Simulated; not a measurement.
Relaxing Cu2Se in the fluorite type

First guess:

```xyz
3
Lattice="0.0000 2.7869 2.7869 2.7869 0.0000 2.7869 2.7869 2.7869 0.0000" Properties=species:S:1:pos:R:3 pbc="T T T"
Se    0.0000    0.0000    0.0000
Cu    1.3935    1.3935    1.3935
Cu    4.1804    4.1804    4.1804
```

Theory: DFT, PBE, PAW with the program's default frozen-core files, scalar-relativistic.

Cell and atoms relax within the symmetry of the start on a 13×13×13 k mesh with 0.05 eV Fermi–Dirac smearing.

The start is built from a prototype, known or not as a phase of this compound; the cutoff is 420 eV.

**Question.** What is the pressure of the first guess?

**Answer.** 15.81 GPa.

**Question.** What does it relax to?

**Answer.** a = 5.834 Å, b = 5.834 Å, c = 5.834 Å, α = 90.00°, β = 90.00°, γ = 90.00° (conventional cell), 16.55 Å³ per atom:
```
CELL_PARAMETERS angstrom
0.00000 2.91718 2.91718
2.91718 0.00000 2.91718
2.91718 2.91718 0.00000
ATOMIC_POSITIONS crystal
Se 0.00000 0.00000 0.00000
Cu 0.25000 0.25000 0.25000
Cu 0.75000 0.75000 0.75000
```

**Question.** How much energy does the relaxation release?

**Answer.** 91 meV/atom.

Cost: the run behind this (3 atoms in its input) took 25 s of wall time on one thread (processor not recorded). The program was a development build.
